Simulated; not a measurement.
**Slab of diamond Si (110), 2 layers**

The slab is cut from the diamond crystal, the stable phase, as relaxed on PAW files (20.17 Å³/atom), with 16 Å of vacuum and a dipole correction:

```
CELL_PARAMETERS angstrom
3.84982 0.00000 0.00000
0.00000 5.44447 0.00000
0.00000 0.00000 17.92490
ATOMIC_POSITIONS crystal
Si 0.00000 0.37500 0.44631
Si 0.50000 0.12500 0.44631
Si 0.50000 0.87500 0.55369
Si 0.00000 0.62500 0.55369
```

All numbers are r²SCAN results (scalar-relativistic) from the program, with a Γ-centred 8×6×1 k mesh, Fermi–Dirac smearing of 0.02 eV, no spin polarisation. Methods: LAPW: all electrons, basis error target 1 meV/atom; PAW: frozen-core files, cutoff 500 eV.

The bulk energy comes from a cell in the slab's orientation on a 8×6×8 mesh. The surface energy is (E(slab) − N·E(bulk))/2A at zero smearing, the mean of both faces; thin slabs carry quantum-size effects.

The PAW files were made under PBE. Real surfaces of this kind reconstruct, which a 1×1 cell forbids.

**Question.** As cut, the LAPW slab lies 4.134 eV above 4 atoms of bulk. What surface energy is that?

**Answer.** Over two faces of 20.96 Å² it is 98.6 meV/Å², and times 16.02 J/m² per eV/Å² that gives γ = 1.580 J/m².

**Question.** What do relaxation and the other method give, and what work function comes out?

**Answer.** 

| method | γ as cut (J/m²) | γ relaxed (J/m²) | Φ as cut (eV) | Φ relaxed (eV) |
| --- | --- | --- | --- | --- |
| LAPW | 1.580 | 1.512 | 4.60 | 4.66 |
| PAW | 1.580 | 1.513 | 4.60 | 4.66 |

**Question.** How do the spacings between the planes relax?

**Answer.** From the bottom face up: d12 -13.4 % of 1.925 Å.

**Question.** What changes if the images along the normal are cut off in place of the dipole correction?

**Answer.** LAPW then gives: no gap, work function 4.66 eV; PAW: no gap, work function 4.66 eV.

**Question.** A field of 0.1 V/Å is applied along the normal, atoms held. What follows?

**Answer.** LAPW finds an induced dipole of 0.0515 e·Å a cell (PAW 0.0516), that is 4.45 Å for 4πα over the area, against 1.67 Å between the outer atoms.

Run times: 10 timed runs behind this (inputs of 4 atoms) took 7.6 s to 2.7 min of wall time each (median 45 s), on one thread of Intel Xeon Platinum 8488C (Sapphire Rapids). Launch command: `dft run input.yaml --threads 1 --pin off --max-ram 3584MiB --backend cpu --events-out ev --progress --plain --runs-dir out`. The hosts were shared with other jobs. The program was a development build.
